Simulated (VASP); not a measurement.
**Results of a VASP single-point calculation on CaS (strained CsCl)**

POSCAR

```
Ca S
 1.0000000000000000
     3.6020325733999998    0.0000000000000000    0.0000000000000000
     0.0000000000000000    3.6020325733999998    0.0000000000000000
     0.0000000000000000    0.0000000000000000    3.4768654184000001
 Ca  S
   1   1
Cartesian
  0.0000000000000000  0.0000000000000000  0.0000000000000000
  1.8010162866999999  1.8010162866999999  1.7384327091999998
```

```yaml
gap_between_bands_v_and_c: 1.51 eV
least_direct_gap: 1.51 eV
```

Band v is the last that the valence electrons fill when counted band by band, and c is the next. Levels in eV from the top of v:

| point | v−1 | v | c | c+1 |
| --- | --- | --- | --- | --- |
| Γ | -1.07 | -0.64 | 1.77 | 1.79 |
| X | -1.26 | -0.80 | 2.74 | 5.38 |
| M | -3.42 | 0.00 | 1.51 | 3.99 |
| R | -3.55 | -3.55 | 5.00 | 5.00 |

Which of these levels of theory gave these results?
A. PBE with spin–orbit coupling
B. LDA
C. PBE0
D. r²SCAN
E. PBE
F. HSE06
G. PBEsol

D.

The INCAR was:

```
ENCUT = 520
LREAL = .FALSE.
NSW = 0
PREC = Accurate
NBANDS = 15
NELM = 120
LELF = .TRUE.
EDIFF = 1E-7
ISMEAR = 0
LASPH = .TRUE.
IBRION = -1
ALGO = Normal
SIGMA = 0.01
LWAVE = .FALSE.
METAGGA = R2SCAN
LCHARG = .TRUE.
ISIF = 2
```

The r2SCAN single point behind this (2 atoms in its input) took 70 s (wall time) on one MPI rank of Intel Xeon 6975P-C. Launch command: `mpirun -np 1 vasp_std`. The host was shared with other jobs.
